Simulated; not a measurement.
The elements of this relaxed trial crystal are hidden behind letters.

```
lattice vectors (Å)
   4.2309    0.0000    0.0000
   0.0817    4.2634    0.0000
   0.1851    0.2167    5.7744
fractional positions
X 0.9410 0.0503 0.9983
X 0.5220 0.4796 0.4989
Z 0.0135 0.5005 0.7273
Z 0.4920 0.9944 0.2731
Q 0.2213 0.3282 0.8073
Q 0.5352 0.9771 0.4822
Q 0.0707 0.7711 0.7690
Q 0.5847 0.2481 0.1932
Q 0.7541 0.4240 0.8091
Q 0.2097 0.9682 0.2456
Q 0.0178 0.4788 0.5162
Q 0.6379 0.7798 0.1799
```

Method: DFT PBE, scalar-relativistic, plane waves, PAW. Settings of the last relaxation (12-atom cell): 420 eV, 6×6×4 k points, Gaussian smearing of 0.02 eV, no spin polarisation.

| Quantity | Value |
| --- | --- |
| Space group | P1 (No. 1) |
| Conventional cell | a = 4.231 Å, b = 4.264 Å, c = 5.781 Å, α = 87.8°, β = 88.2°, γ = 88.9° |
| Volume per atom | 8.68 Å³ |
| Density | 0.69 g/cm³ |
| Formation energy | −0.321 eV/atom |
| Gap on the 6×6×4 mesh of the 12-atom cell | 6.10 eV |

Energies are uncorrected and count from the elements' standard states at the same level.

Task: X is an s-block element of period 2, Z is a p-block element of period 2 and Q is an s-block element of period 1. Which elements are they?

Result: X = Li, Z = B, Q = H, so the formula is LiBH4. Density times volume gives a mean mass of 0.69 × 8.68/1.6605 = 3.6 u per atom, and this set has 3.6 u. Among the elements that the hints allow, noble gases aside, only these give it. Li on its first site has 6 H at 1.87–2.06 Å; around B on its first site lie 4 H at 1.22–1.23 Å; H on its first site has 1 B at 1.23 Å, 1 Li at 1.97 Å, 3 H at 1.99–2.01 Å and 1 Li at 2.24 Å; 9 more sites not described.

Kohn–Sham gaps at this level usually fall short of measured ones. This cell was reached by moving the atoms of another relaxed cell at random and relaxing again, last within the group found; it had no such test of its own.

Wall time of the runs with 12 atoms in the input, where recorded: PBE single point, 2.7 s; PBE cell relaxation, 40 s. They ran on 4 threads of Arm Neoverse N1. Launch command: `dft run input.yaml --threads 4 --pin off --max-ram 8192MiB --backend cpu --events-out ev --progress --plain --runs-dir out`. This isn't a like-for-like benchmark. The hosts were shared, and the program was a development build.
